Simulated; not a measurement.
**YHgTe2: start and end of a relaxation**

The cell of YHgTe2 is invented: random cell by space group and Wyckoff sites (P6/mmm, No. 191). Its size is a rough estimate.

start.cif

```cif
data_structure
_symmetry_space_group_name_H-M 'P 1'
_symmetry_Int_Tables_number 1
_cell_length_a 4.3313
_cell_length_b 4.3313
_cell_length_c 8.2709
_cell_angle_alpha 90.000
_cell_angle_beta 90.000
_cell_angle_gamma 120.000
_cell_volume 134.38
loop_
_atom_site_label
_atom_site_type_symbol
_atom_site_fract_x
_atom_site_fract_y
_atom_site_fract_z
_atom_site_occupancy
Y1 Y 0.00000 0.00000 0.50000 1
Hg1 Hg 0.00000 0.00000 0.00000 1
Te1 Te 0.00000 0.00000 0.24279 1
Te2 Te 0.00000 0.00000 0.75721 1
```

All numbers below come from DFT PBE, scalar-relativistic, plane waves, PAW. Cutoff 420 eV, Gaussian smearing, Γ-centred meshes. Cell and atoms relax first on a coarse mesh and then on a finer one. In between, the cell is made exact in the group found at 0.06 Å. In metals the finer mesh still leaves noise of several meV/atom or more. The steps can't lower the symmetry of their start. No spin polarisation.

end.cif

```cif
data_structure
_symmetry_space_group_name_H-M 'P 1'
_symmetry_Int_Tables_number 1
_cell_length_a 4.5595
_cell_length_b 4.5595
_cell_length_c 10.7777
_cell_angle_alpha 90.000
_cell_angle_beta 90.000
_cell_angle_gamma 120.000
_cell_volume 194.04
loop_
_atom_site_label
_atom_site_type_symbol
_atom_site_fract_x
_atom_site_fract_y
_atom_site_fract_z
_atom_site_occupancy
Y1 Y 0.00000 0.00000 0.50000 1
Hg1 Hg 0.00000 0.00000 0.00000 1
Te1 Te 0.00000 0.00000 0.24264 1
Te2 Te 0.00000 0.00000 0.75736 1
```

The symmetry stays P6/mmm (No. 191). The volume per atom grows by 44.4 %, from 33.6 to 48.5 Å³. The shortest distance goes from 2.01 Å (Hg–Te) to 2.62 Å (Hg–Te). The ratio c/a of the conventional cell changes by a factor of 1.24. The energy falls by about 4.6 eV/atom (the start's value is from the coarse mesh).

| Quantity | Value |
| --- | --- |
| Volume per atom | 48.51 Å³ |
| Density | 4.66 g/cm³ |
| Formation energy | +0.20 eV/atom |
| Gap on the 12×12×6 mesh of the 4-atom cell | 0 eV (a metal) |

The zero of energy is the elements' standard structures at the same level; no fitted shifts are applied. The references include crystalline Hg. The separate elements lie lower, so it is unstable against them.

The last run used Gaussian smearing of 0.10 eV. These runs have no spin–orbit coupling, which can matter for Hg and Te. The cell is a metal run without spin; a magnetic state may lie lower. The reference form of Te is held partly by dispersion forces, which this level lacks. A structure relaxed within its symmetry needn't be a true minimum. In all, the 4 runs took 4.7 min on 1 thread of Arm Neoverse V1, on a shared host. Another cell of YHgTe2 relaxed alike, in P-3m1, lies 1.01 eV/atom lower, so this cell isn't the stable form at this level.
